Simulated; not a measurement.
Input of a run:

Contents of input.yaml:

```yaml
crystal:
  lattice:
    - [0.0, 2.91595, 2.91595]
    - [2.91595, 0.0, 2.91595]
    - [2.91595, 2.91595, 0.0]
  atoms:
    - { symbol: Zr, position: [0.0, 0.0, 0.0] }
    - { symbol: Cu, position: [0.25, 0.25, 0.25] }
hamiltonian:
  xc: pbe
  pseudopotentials: { kind: paw }
kpoints:
  mp_grid: { grid: [6, 6, 6] }
  band_path:
    path:
      - [[0.0, 0.0, 0.0], [0.5, 0.0, 0.5], [0.5, 0.25, 0.75], [0.375, 0.375, 0.75], [0.0, 0.0, 0.0], [0.5, 0.5, 0.5], [0.625, 0.25, 0.625], [0.5, 0.25, 0.75], [0.5, 0.5, 0.5], [0.375, 0.375, 0.75]]
      - [[0.625, 0.25, 0.625], [0.5, 0.0, 0.5]]
    npoints: 14
scf:
  occupations: { method: fermi_dirac, width: 0.05 }
  n_extra_bands: 6
output:
  forces: true
  stress: true
  eigenvalues: true
  fatbands: false
```

Potentials or basis: built-in PAW.

Run with:

```sh
$ dft run input.yaml --threads 2 --pin off --max-ram 5632MiB --backend cpu --events-out ev --progress --plain --runs-dir out
```

Problem. What does it give for the pressure?

Solution. 0.0 GPa.

Problem. Estimate the band gap on the k mesh.

Solution. None (metal or under the smearing width).

Levels at the corners of the path, in eV from the Fermi level:
```csv
point,band 12,band 13,band 14,band 15,band 16,band 17,band 18,band 19
Γ,-3.75,-3.75,-3.75,-0.20,-0.20,-0.20,1.96,1.96
X,-3.80,-3.59,-2.54,-1.88,0.80,2.04,2.04,2.04
W,-3.67,-3.62,-2.61,-1.02,0.13,0.58,2.43,2.49
K,-3.72,-3.60,-2.68,-1.31,0.38,1.01,1.73,2.16
Γ,-3.75,-3.75,-3.75,-0.20,-0.20,-0.20,1.96,1.96
L,-3.79,-3.79,-3.53,-1.21,0.18,0.18,2.27,2.27
U,-3.72,-3.60,-2.68,-1.31,0.38,1.01,1.73,2.16
W,-3.67,-3.62,-2.61,-1.02,0.13,0.58,2.43,2.49
L,-3.79,-3.79,-3.53,-1.21,0.18,0.18,2.27,2.27
K,-3.72,-3.60,-2.68,-1.31,0.38,1.01,1.73,2.16
U,-3.72,-3.60,-2.68,-1.31,0.38,1.01,1.73,2.16
X,-3.80,-3.59,-2.54,-1.88,0.80,2.04,2.04,2.04
```

Time and hardware: the PBE band structure behind this (2 atoms in its input) took 5 s (wall time) on 2 threads of Arm Neoverse V1, with a peak memory of 0.35 GiB. The host was shared, and the program was a development build.
